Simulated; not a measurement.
# WF5 (P-1) at 3 levels of theory

One geometry, relaxed with PBE; plane waves with PAW potentials, scalar-relativistic. No spin polarisation. +U rows take U_eff W 6.20 eV on the d shells. Gaps are the least over mesh and band path; pressure is positive in compression.

```
W F
1.0
     5.74762   -0.06576    0.03838
    -2.02151    6.13411   -0.09745
    -0.84921   -2.39036    6.41897
W F
2 10
Direct
  0.90541 0.81395 0.81241
  0.09459 0.18605 0.18759
  0.99276 0.76902 0.55557
  0.64781 0.51954 0.72844
  0.14074 0.70667 0.90515
  0.68239 0.94520 0.74466
  0.80191 0.85562 0.09995
  0.00724 0.23098 0.44443
  0.35219 0.48046 0.27156
  0.85926 0.29333 0.09485
  0.31761 0.05480 0.25534
  0.19809 0.14438 0.90005
```

| level | cutoff (eV) | k mesh | gap (eV) | pressure (GPa) |
| --- | --- | --- | --- | --- |
| PBE | 420 | 6×6×4 | 1.16 | 0.0 |
| r2SCAN | 500 | 6×6×4 | 1.47 | -3.2 |
| PBE+U | 420 | 6×6×4 | 2.52 | 0.8 |

Spin-orbit coupling matters for the bands of heavy elements and is left out. The cell holds layers, chains or molecules and no dispersion correction was added, so their binding is poorly described.

The structure comes from a proposed guess; another structure or a mixture of phases may lie lower.

Wall-clock times with 12 atoms in the input, where recorded: PBE cell relaxation (2 runs), 71 to 85 s each; PBE single point, 3.6 min; PBE+U single point, 3.9 min; r2SCAN single point, 5.9 min. They ran on one thread of Intel Xeon Platinum 8488C (Sapphire Rapids). Each time covers all that its run computed. The hosts were shared with other jobs. The program was a development build.
